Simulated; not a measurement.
**Review of an SCF result for Zn$_{7}$RuS$_{8}$**

Zn$_{7}$RuS$_{8}$ is taken as a cell of a measured crystal with one cation replaced (not relaxed), 16 atoms in the cell. One Zn of COD entry 9011665 is replaced by Ru, with no charge compensation. All atoms are displaced slightly at random.

The calculation used an electronic-structure code, DFT, PBE, PAW, plane waves, scalar-relativistic.

```yaml
crystal:
  lattice:
    - [7.62199756, 0.0, 0.0]
    - [-3.81099878, 6.60084352, 0.0]
    - [0.0, 0.0, 6.234]
  atoms:
    - { symbol: Zn, position: [0.33015733, 0.15402438, 0.99955743] }
    - { symbol: Zn, position: [0.33175682, 0.66105421, 0.00429582] }
    - { symbol: Zn, position: [0.83134285, 0.16577423, 0.00859966] }
    - { symbol: Zn, position: [0.84057593, 0.6660775, 0.00362688] }
    - { symbol: Zn, position: [0.16601744, 0.32826874, 0.49745328] }
    - { symbol: Zn, position: [0.16699376, 0.83485696, 0.51074115] }
    - { symbol: Zn, position: [0.6567053, 0.33424304, 0.49463103] }
    - { symbol: Ru, position: [0.66451504, 0.83595556, 0.50300968], spin: 2.0 }
    - { symbol: S, position: [0.33256487, 0.16178462, 0.37887676] }
    - { symbol: S, position: [0.33160227, 0.67260236, 0.38055937] }
    - { symbol: S, position: [0.83688439, 0.16628823, 0.3735784] }
    - { symbol: S, position: [0.8429268, 0.67451309, 0.3834602] }
    - { symbol: S, position: [0.1641445, 0.33814804, 0.87189812] }
    - { symbol: S, position: [0.17086106, 0.84256136, 0.86951999] }
    - { symbol: S, position: [0.66801505, 0.33399964, 0.87545221] }
    - { symbol: S, position: [0.66171717, 0.82940284, 0.87525309] }
magnetization:
  spin_polarized: true
hamiltonian:
  xc: pbe
  pseudopotentials: { kind: paw }
basis:
  ecutwfc: 420
kpoints:
  mp_grid: { grid: [2, 2, 2] }
scf:
  occupations: { method: fermi_dirac, width: 0.02 }
  lower_state_search: "off"
output:
  forces: true
  stress: true
  write_density: true
  write_potential: true
  elf: true
  volumetric_format: npy
```

Command:
```sh
dft run input.yaml --threads 4 --pin off --max-ram 9216MiB --backend cpu --events-out ev --progress --plain --runs-dir out
```

It took 18 s on 4 threads of Intel(R) Xeon(R) Platinum 8488C (Sapphire Rapids) (shared host), peak memory 1.2 GiB.

The end of the output:

```
SCF converged after 17 iterations
Magnetization: 1.9910 μB (74.9955 up, 73.0045 down)
Absolute magnetization: 2.0223 μB (∫|ρ↑−ρ↓|, with the PAW one-centre terms)
Spin contamination: 0.0222 ħ² per cell (⟨S²⟩ above its minimum at these occupations)
Per-site moments (μB) at R_I (Å): [(0.0007, 0.9116), (0.0094, 0.9430), (0.0085, 0.9387), (0.0082, 0.9626), (0.0081, 0.9511), (0.0077, 0.9228), (0.0064, 0.9320), (1.0967, 0.9574), (0.0007, 0.9320), (0.0302, 0.9508), (0.0391, 0.9387), (0.0324, 0.9411), (0.0044, 0.9430), (0.0044, 0.9116), (0.0035, 0.9626), (0.0517, 0.9574)]
Free energy (F): -36337.664173 eV
Harris-Foulkes:  -36337.664173 eV  (|F-HF|=2.36e-8)
Internal energy: -36337.658083 eV  (E = F + TS)
E sigma→0 (E₀):  -36337.661128 eV
Entropy (-TS):   -0.006090 eV (-0.381 meV/atom)
Fermi energy:    7.713934 eV
--- Forces (eV/Å), atoms counted from 1 ---
  atom   1  Zn    -0.18447896     1.06345639     0.19382507
  atom   2  Zn    -0.14736462     0.27327034     0.06518944
  atom   3  Zn     0.06636707    -0.01984586    -0.44976733
  atom   4  Zn    -0.27970348     0.07056357     0.06130606
  atom   5  Zn    -0.01255092     0.33660565     0.12779798
  atom   6  Zn     0.11082893     0.01073887    -0.34990314
  atom   7  Zn     0.63069396     0.18639871     0.27690752
  atom   8  Ru     0.23887261    -0.07684433    -0.35400509
  atom   9  S     -0.26056715     0.15405336    -0.44790657
  atom  10  S      0.40057130    -0.26738556    -0.10742337
  atom  11  S     -0.43675026    -0.07182217     0.19836411
  atom  12  S     -0.68894129    -0.18695868    -0.30051484
  atom  13  S      0.30744887    -0.51603505     0.15146182
  atom  14  S      0.13501176    -0.90970458     0.57093080
  atom  15  S     -0.13407991    -0.03345386    -0.04960036
  atom  16  S      0.25463982    -0.01304320     0.41333872
--- Stress (GPa, compression-positive) ---
        1.712293       0.741946       0.061237
        0.741947       2.385364       0.299100
        0.061237       0.299099       3.261649
  P = ⅓ Tr σ = 2.4531 GPa (24.531 kbar)
```

The mesh is too coarse to rank close states of a metal with certainty: differences of some tens of meV/atom may change, at times in sign.

A small moment in a metal is sensitive to the mesh and the smearing. With one magnetic atom in the cell its copies can only be parallel; orders in a larger cell may lie lower.

Site moments are taken inside atomic spheres and don't add up to the total.

**Question.** Would you trust this as the ground state? If a lower solution is known, describe it.

**Answer.** No, on this mesh. A state 1.7 meV/atom (0.027 eV per cell) lower exists in this cell: spin-polarised, site moments Ru8 0.25 μB, total 0.51 μB per cell, no gap on the k-mesh. It was reached from: usual moment, default search for lower states [Ru8 2.00 μB]; the moments in brackets, standard search for lower states [Ru8 0.40 μB]. The wrong state matters: the pressure is 1.9 GPa there against 2.5 GPa here, and forces differ by up to 0.81 eV/Å (largest force 1.20 there, 1.10 eV/Å here). States within about 5 meV/atom are too close for this mesh, smearing and search to settle their order. Orders that need a larger cell or non-collinear spins weren't tried.
